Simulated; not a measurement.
All numbers below come from DFT PBE, scalar-relativistic, plane waves, PAW. All cells share a 420 eV cutoff and Γ-centred k meshes spaced about 0.3 Å⁻¹ or finer (0.25 for metals, 2π included). No spin polarisation in the final relaxations.

All energies are static (0 K, no zero-point motion). All come from trial cells, and lower structures may exist.

Task: Order these relaxed structures of Sc2SiF2 by energy, lowest first, with the energy over the lowest of them.
1.

```cif
data_structure
_symmetry_space_group_name_H-M 'P6_3/mmc'
_symmetry_Int_Tables_number 194
_cell_length_a 3.7367
_cell_length_b 3.7367
_cell_length_c 12.9995
_cell_angle_alpha 90.000
_cell_angle_beta 90.000
_cell_angle_gamma 120.000
_cell_volume 157.19
loop_
_atom_site_label
_atom_site_type_symbol
_atom_site_symmetry_multiplicity
_atom_site_Wyckoff_symbol
_atom_site_fract_x
_atom_site_fract_y
_atom_site_fract_z
_atom_site_occupancy
Sc1 Sc 4 f 0.66667 0.33333 0.87630 1
Si1 Si 2 b 0.00000 0.00000 0.25000 1
F1 F 4 f 0.66667 0.33333 0.05391 1
```

2.

```cif
data_structure
_symmetry_space_group_name_H-M 'Immm'
_symmetry_Int_Tables_number 71
_cell_length_a 3.2961
_cell_length_b 3.6095
_cell_length_c 12.0908
_cell_angle_alpha 90.000
_cell_angle_beta 90.000
_cell_angle_gamma 90.000
_cell_volume 143.85
loop_
_atom_site_label
_atom_site_type_symbol
_atom_site_symmetry_multiplicity
_atom_site_Wyckoff_symbol
_atom_site_fract_x
_atom_site_fract_y
_atom_site_fract_z
_atom_site_occupancy
Sc1 Sc 4 j 0.50000 0.00000 0.86961 1
Si1 Si 2 d 0.00000 0.50000 0.00000 1
F1 F 4 i 0.50000 0.50000 0.75294 1
```

3.

```cif
data_structure
_symmetry_space_group_name_H-M 'P-3m1'
_symmetry_Int_Tables_number 164
_cell_length_a 3.7500
_cell_length_b 3.7500
_cell_length_c 6.3779
_cell_angle_alpha 90.000
_cell_angle_beta 90.000
_cell_angle_gamma 120.000
_cell_volume 77.67
loop_
_atom_site_label
_atom_site_type_symbol
_atom_site_symmetry_multiplicity
_atom_site_Wyckoff_symbol
_atom_site_fract_x
_atom_site_fract_y
_atom_site_fract_z
_atom_site_occupancy
Sc1 Sc 2 d 0.66667 0.33333 0.75141 1
Si1 Si 1 a 0.00000 0.00000 0.00000 1
F1 F 2 d 0.66667 0.33333 0.39729 1
```

4.

```cif
data_structure
_symmetry_space_group_name_H-M 'R-3m:H'
_symmetry_Int_Tables_number 166
_cell_length_a 3.4324
_cell_length_b 3.4324
_cell_length_c 26.4279
_cell_angle_alpha 90.000
_cell_angle_beta 90.000
_cell_angle_gamma 120.000
_cell_volume 269.64
loop_
_atom_site_label
_atom_site_type_symbol
_atom_site_symmetry_multiplicity
_atom_site_Wyckoff_symbol
_atom_site_fract_x
_atom_site_fract_y
_atom_site_fract_z
_atom_site_occupancy
Sc1 Sc 6 c 0.66667 0.33333 0.73283 1
Si1 Si 3 a 0.00000 0.00000 0.00000 1
F1 F 6 c 0.00000 0.00000 0.77330 1
```

Result: 2 (0 meV/atom), 3 (28 meV/atom), 1 (53 meV/atom), 4 (75 meV/atom). Forms: 2 Immm; 3 P-3m1; 1 P6_3/mmc; 4 R-3m.

Weakly bound directions are ill-defined at this level, which has no dispersion term (R-3m), and this can change margins and order among such cells. With atoms moved at random, Immm and P6_3/mmc came back. Without a clear test, and held by symmetry: P-3m1 and R-3m. Some candidate types were left out of the draw beforehand, so a known form may be missing.

Run times: 8 of the runs behind this (PBE cell relaxation; inputs of 5 to 10 atoms) took 7.4 s to 5.5 min of wall time each (median 70 s), on one thread of Arm Neoverse V2. Launch command: `dft run input.yaml --threads 1 --pin off --max-ram 2560MiB --backend cpu --events-out ev --progress --plain --runs-dir out`. The hosts were shared, and the program was a development build.
